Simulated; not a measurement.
**zincblende-structured LuBi**

The computed numbers are results of PBE, scalar-relativistic (no spin polarisation) in a plane-wave PAW code at 420 eV, Γ-centred 6×6×6 mesh, 0.05 eV Gaussian smearing; PAW files: the program's generated set soft_2.

```xyz
4
Lattice="0.0000 6.9814 6.9814 3.4907 0.0000 3.4907 3.4907 3.4907 0.0000" Properties=species:S:1:pos:R:3 pbc="T T T"
Lu    0.0000    0.0000    0.0000
Bi    1.7454    1.7454    1.7454
Lu    0.0000    3.4907    3.4907
Bi    1.7454    5.2361    5.2361
```

This is a trial structure: such lanthanide and actinide compounds mostly take the rock-salt structure.

The cell above (space group F-43m at a tolerance of 0.05 Å) comes from a relaxation within its symmetry on a finer mesh. All atoms were then moved at random (spread 0.15 Å) and the cell was relaxed without symmetry.

Task: Is the structure a local minimum under this test?

Result: Nothing lower is found: the energy ends within 0.1 meV/atom of the undisturbed cell, though at a tolerance of 0.05 Å the end reads as Imm2, so the landscape is flat or the relaxation stopped short. The test covers only distortions that fit this cell.

```json
{"step (a selection, trial steps included)": "1", "E − E(end) (meV/atom)": "377.4"}
{"step (a selection, trial steps included)": "2", "E − E(end) (meV/atom)": "25.5"}
{"step (a selection, trial steps included)": "3", "E − E(end) (meV/atom)": "0.5"}
{"step (a selection, trial steps included)": "4", "E − E(end) (meV/atom)": "0.0"}
{"step (a selection, trial steps included)": "5", "E − E(end) (meV/atom)": "0.0"}
```

These numbers lack spin–orbit coupling.

Wall time of the runs with 4 atoms in the input, where recorded: PBE single point, 15 s; PBE cell relaxation, 5.2 min. They ran on 2 threads of Arm Neoverse V2. Launch command: `dft run input.yaml --threads 2 --pin off --max-ram 2662MiB --backend cpu --events-out ev --progress --plain --runs-dir out`. This isn't a like-for-like benchmark. The hosts were shared, so the times are rough. The program was a development build.
